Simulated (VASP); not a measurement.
# SnO: relaxation of the cell

SnO, Pmn2_1 (no. 31), 4 atoms in the cell. SCAN; PAW potentials Sn_d_GW, O_GW (PBE set).

What the run is for: choice of potentials; Relaxation passes: 2.

## Input

INCAR.step1:
```
SYSTEM = SnO
METAGGA = SCAN
ISMEAR = 0
SIGMA = 0.03
LWAVE = .FALSE.
LCHARG = .FALSE.
NSW = 60
PREC = Accurate
LASPH = .TRUE.
LREAL = .FALSE.
ALGO = Normal
EDIFF = 1E-7
NELM = 120
GGA_COMPAT = .FALSE.
IBRION = 2
ISIF = 3
EDIFFG = -0.005
NELMIN = 4
ENCUT = 690
EFERMI = MIDGAP
LMIXTAU = .TRUE.
KPAR = 8
```

INCAR.step3, as INCAR.step1 but for:
```
- NSW = 60
- IBRION = 2
- ISIF = 3
- EDIFFG = -0.005
- NELMIN = 4
+ ISIF = 2
```

KPOINTS:
```
k-points
0
Gamma
  7 4 5
```

POSCAR.step1:
```
SnO
1.0
    3.3550050000      0.0000000000      0.0000000000
    0.0000000000      5.6741040000      0.0000000000
    0.0000000000      0.0000000000      4.2219700000
Sn O
2 2
Direct
    0.5000000000      0.7680910000      0.0131440000
    0.0000000000      0.2319090000      0.5131440000
    0.5000000000      0.1087500000      0.2368570000
    0.0000000000      0.8912500000      0.7368570000
```

Commands (each step's output is kept before the next begins):
```
cat potpaw_PBE.64/Sn_d_GW/POTCAR potpaw_PBE.64/O_GW/POTCAR > POTCAR
cp INCAR.step1 INCAR
cp POSCAR.step1 POSCAR
mpirun -np 8 vasp_std > vasp.out
cp CONTCAR POSCAR
mpirun -np 8 vasp_std > vasp.out
cp CONTCAR POSCAR
cp INCAR.step3 INCAR
mpirun -np 8 vasp_std > vasp.out
```

## Result

- Volume (A^3): 79.718
- Pressure left (GPa): 0.01
- Ionic steps: 77
- SCF steps in all: 1035

Ionic steps, some left out (each pass sets up its plane waves anew for its first cell):

| Pass | Energy (eV) | Largest force (eV/A) | Volume (A^3/atom) | Pressure (GPa) | SCF steps |
|---|---|---|---|---|---|
| 1 | -89.29645 | 0.6078 | 20.0930 | -3.45 | 27 |
| 1 | -89.33154 | 0.1849 | 19.5232 | -0.28 | 20 |
| 1 | -89.33559 | 0.1248 | 19.4417 | 0.05 | 13 |
| 1 | -89.33976 | 0.0478 | 19.3953 | 0.21 | 18 |
| 1 | -89.34224 | 0.0529 | 19.5461 | 0.10 | 14 |
| 1 | -89.34236 | 0.0664 | 19.5695 | 0.02 | 13 |
| 1 | -89.34267 | 0.0181 | 19.6129 | 0.10 | 15 |
| 1 | -89.34309 | 0.0199 | 19.7049 | -0.08 | 15 |
| 1 | -89.34306 | 0.0188 | 19.7155 | 0.04 | 11 |
| 1 | -89.34312 | 0.0145 | 19.7347 | 0.00 | 11 |
| 2 | -89.34459 | 0.0101 | 19.9847 | -0.01 | 14 |
| 2 | -89.34470 | 0.0110 | 19.9662 | -0.07 | 16 |
| 2 | -89.34471 | 0.0083 | 19.9582 | -0.05 | 13 |
| 2 | -89.34470 | 0.0033 | 19.9450 | -0.04 | 13 |
| 2 | -89.34467 | 0.0081 | 19.9187 | 0.00 | 15 |
| 2 | -89.34469 | 0.0018 | 19.9339 | -0.02 | 14 |
| 2 | -89.34469 | 0.0027 | 19.9326 | -0.01 | 9 |
| 2 | -89.34466 | 0.0054 | 19.9287 | 0.01 | 10 |
| 2 | -89.34466 | 0.0057 | 19.9279 | 0.02 | 9 |
| 2 | -89.34467 | 0.0031 | 19.9295 | 0.01 | 9 |

The volume after each pass is 20.1443, 19.9295 A^3/atom.

VASP 6.6.1 took 3747 s on 8 cores (Intel Xeon 6975P-C (Granite Rapids)), a shared host.
